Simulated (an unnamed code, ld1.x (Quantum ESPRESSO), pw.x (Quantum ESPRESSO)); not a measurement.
**From atom to crystal: ultrasoft potential for tantalum**

- Element: Ta (Z = 73)
- Generator: ld1.x (Quantum ESPRESSO) 7.5
- Type: ultrasoft
- Functional: PBE
- Relativity: scalar-relativistic
- Frozen core: [Kr] 4d10 4f14
- Valence charge: 13
- Reference configuration: 5s2 5p6 5d3 6s2 6p0
- Partial waves: 5s (bound): rcut 1.40, rcutus 1.45 bohr; 6s (bound): rcut 1.40, rcutus 1.45 bohr; 5p (bound): rcut 2.15, rcutus 2.70 bohr; 6p (bound, empty): rcut 2.15, rcutus 2.70 bohr; 5d (bound): rcut 2.10, rcutus 4.20 bohr; 5d channel at 1.95 Ry: rcut 2.10, rcutus 4.20 bohr
- Local potential: all-electron potential smoothed inside 1.25 bohr (lloc = -1)
- Core correction: none
- Augmentation charge: PSQ, inside the norm-conserving radii

Atomic tests: cutoffs needed: 21 Ry and 35 Ry (the cutoffs (Ry, on a coarse ladder) from which the occupation-weighted sum of valence levels, in a spherical-Bessel basis at the reference potential, stays within 10 and 1 mRy of its value at 400 Ry); ghost test: no extra level below or beside the all-electron valence levels (s, p, d, f tested) (spherical-Bessel basis up to 400 Ry, 20 bohr box); configuration tests: test run stopped at test 2 of 7 (negative rho).

Crystal test: fcc Ta in pw.x 7.5, no spin, 13³ k-points, Fermi–Dirac smearing 0.01 Ry, cutoffs 45/360 Ry. The reference is all-electron LAPW (unnamed code) with the same functional, mesh and smearing; V0 and B0 come from Birch–Murnaghan fits to the pressures at five volumes. Errors are pseudo minus all-electron; Δ is the rms difference of the E(V) curves that follow from these fits, minima aligned, over ±6 % about the mean V0. Mesh and smearing are coarse, so the numbers serve the comparison and aren't converged zero-temperature values; the lattice is a test structure that the element need not adopt.

| V (Å³/atom) | P all-electron (GPa) | P pseudo (GPa) |
| --- | --- | --- |
| 17.984 | 9.60 | 72.81 |
| 18.458 | 4.06 | 61.86 |
| 18.931 | -0.85 | 52.13 |
| 19.404 | -5.22 | 43.39 |
| 19.878 | -9.10 | 35.50 |

All-electron: a0 = 4.224 Å (V0 = 18.84 Å³/atom), B0 = 188.4 GPa.

Pseudopotential: mean pressure error (GPa): +53.44. The pressure does not cross zero within the volumes sampled, so no fit is given. The largest radius (4.20 bohr) exceeds half the bond length (2.83 bohr), so the spheres overlap, which is one possible source of error among others. This is a poor potential for the solid. Atomic configuration tests: test run stopped at test 2 of 7 (negative rho).

Question: At the middle volume, how do free energy and pressure move when the wave cutoff is lowered (ecutrho held at 360 Ry)?

Answer:

| cutoff (Ry) | shift of F (meV/atom) | shift of P (GPa) |
| --- | --- | --- |
| 20 | +398.3 | -5.38 |
| 27 | +130.1 | -0.20 |
| 36 | +39.2 | +0.16 |

The run at the middle volume (84 k-points, 17 iterations) took about 25 s on one core of a shared host (Neoverse-V2, 96 threads, 742 GiB, load 58).
